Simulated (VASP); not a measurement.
# KCl: training a machine-learned force field on the fly

KCl, Fm-3m (no. 225), 24 atoms in the cell. PBE, on-the-fly training of a machine-learned force field; PAW potentials K_pv, Cl (PBE set).

Ensemble: NpT.

## Input

INCAR.step1:
```
GGA = PE
PREC = Normal
ENCUT = 340
EDIFF = 1E-5
NELM = 60
ALGO = Normal
LREAL = Auto
LASPH = T
ISMEAR = 0
SIGMA = 0.05
ISYM = 0
LWAVE = F
LCHARG = F
IBRION = 0
NSW = 4000
POTIM = 2.0
TEBEG = 252
TEEND = 1092
MDALGO = 3
ISIF = 3
LANGEVIN_GAMMA = 10 10
LANGEVIN_GAMMA_L = 10
PMASS = 100
RANDOM_SEED = 681025 0 0
ML_LMLFF = T
ML_MODE = train
KPAR = 2
NCORE = 4
```

INCAR.step2:
```
GGA = PE
PREC = Normal
ENCUT = 340
EDIFF = 1E-5
NELM = 60
ALGO = Normal
LREAL = Auto
LASPH = T
ISMEAR = 0
SIGMA = 0.05
ISYM = 0
LWAVE = F
LCHARG = F
ML_LMLFF = T
ML_MODE = refit
KPAR = 2
NCORE = 4
```

KPOINTS:
```
k-points
0
Monkhorst-Pack
  2 2 1
```

POSCAR:
```
KCl
1.0
    0.0000000000      6.2929400000      6.2929400000
    6.2929400000      0.0000000000      6.2929400000
    9.4394100000      9.4394100000      0.0000000000
K Cl
12 12
Direct
    0.0000000000      0.0000000000      0.0000000000
    0.0000000000      0.0000000000      0.3333333333
    0.0000000000      0.0000000000      0.6666666667
    0.0000000000      0.5000000000      0.0000000000
    0.0000000000      0.5000000000      0.3333333333
    0.0000000000      0.5000000000      0.6666666667
    0.5000000000      0.0000000000      0.0000000000
    0.5000000000      0.0000000000      0.3333333333
    0.5000000000      0.0000000000      0.6666666667
    0.5000000000      0.5000000000      0.0000000000
    0.5000000000      0.5000000000      0.3333333333
    0.5000000000      0.5000000000      0.6666666667
    0.2500000000      0.2500000000      0.1666666667
    0.2500000000      0.2500000000      0.5000000000
    0.2500000000      0.2500000000      0.8333333333
    0.2500000000      0.7500000000      0.1666666667
    0.2500000000      0.7500000000      0.5000000000
    0.2500000000      0.7500000000      0.8333333333
    0.7500000000      0.2500000000      0.1666666667
    0.7500000000      0.2500000000      0.5000000000
    0.7500000000      0.2500000000      0.8333333333
    0.7500000000      0.7500000000      0.1666666667
    0.7500000000      0.7500000000      0.5000000000
    0.7500000000      0.7500000000      0.8333333333
```

Commands (each step's output is kept before the next begins):
```
cat potpaw_PBE.64/K_pv/POTCAR potpaw_PBE.64/Cl/POTCAR > POTCAR
cp INCAR.step1 INCAR
mpirun -np 8 vasp_std > vasp.out
cp ML_ABN ../ML_AB1
cp ML_FFN ../ML_FFB
cp ML_ABN ML_AB
cp INCAR.step2 INCAR
mpirun -np 8 vasp_std > vasp.out
cp ML_FFN ../ML_FF
```

## Result

- Force error on the training data (eV/Å): 0.0080
- Energy error on the training data (eV/atom): 0.00105
- Steps with first-principles forces: 352
- Steps in all: 4000

Stages of the training:

| From (K) | To (K) | Steps | With first-principles forces | Force error (eV/Å) |
|---|---|---|---|---|
| 252 | 1092 | 4000 | 352 | 0.0080 |

The force field was trained in 4000 steps, 352 of them with a first-principles calculation.

VASP 6.6.1 took 4479 s on 8 cores (Intel Xeon Platinum 8259CL @ 2.50GHz (Skylake/Cascade Lake)), a shared host.
